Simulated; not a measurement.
All numbers below come from DFT PBE, scalar-relativistic, plane waves, PAW. All cells share a 420 eV cutoff and Γ-centred k meshes spaced at most about 0.3 Å⁻¹ (about 0.25 or finer for metals, 2π included). No spin polarisation.

These are static total energies at zero pressure.

Compare these two cells of SnAs2, each relaxed at this level.

A.

```
Sn As
1.0
     4.66919    0.00000    0.00000
    -2.33459    4.04363    0.00000
     0.00000    0.00000    3.68818
Sn As
1 2
Direct
  0.00000 0.00000 0.50000
  0.33333 0.66667 0.00000
  0.66667 0.33333 0.00000
```

B.

```
Sn As
1.0
    -1.78704    1.78704    5.30975
     1.78704   -1.78704    5.30975
     1.78704    1.78704   -5.30975
Sn As
1 2
Direct
  0.00000 0.00000 0.00000
  0.30060 0.30060 0.00000
  0.69940 0.69940 0.00000
```

Problem. Which would you expect to be lower, and how large is the difference?

Solution. B is lower, by 87 meV/atom. A has space group P6/mmm (No. 191), 23.2 Å³/atom and no gap on its mesh; B has the MoSi2 (C11b) type, space group I4/mmm (No. 139), 22.6 Å³/atom and no gap. Counting As atoms around Sn (those within 1.25 times the shortest such distance or 1.15 times the sum of covalent radii; the shortest distance is added where it is long for a bond), A has Sn 12 from 3.3 Å and B has Sn 10 from 3.2 Å. Even the lower one lies +0.18 eV/atom against the reference forms of the elements (uncorrected), so neither is stable at this level. In A, Sn is surrounded by 12 As at 3.27 Å and 2 Sn at 3.69 Å; As is surrounded by 3 As at 2.70 Å and 6 Sn at 3.27 Å. In B, Sn has 10 As at 3.19–3.30 Å and 4 Sn at 3.57 Å; As has 4 As at 2.75 Å, 5 Sn at 3.19–3.30 Å and 4 As at 3.57 Å. Both come from invented guesses. The lowest form computed isn't among them: it has space group R3m (No. 160), 24.1 Å³/atom and lies 62 meV/atom below the best shown.

Cells relaxed within their symmetry can be saddle points. Some structure types and database cells were kept out of the candidates from the start, so a known form may be missing.
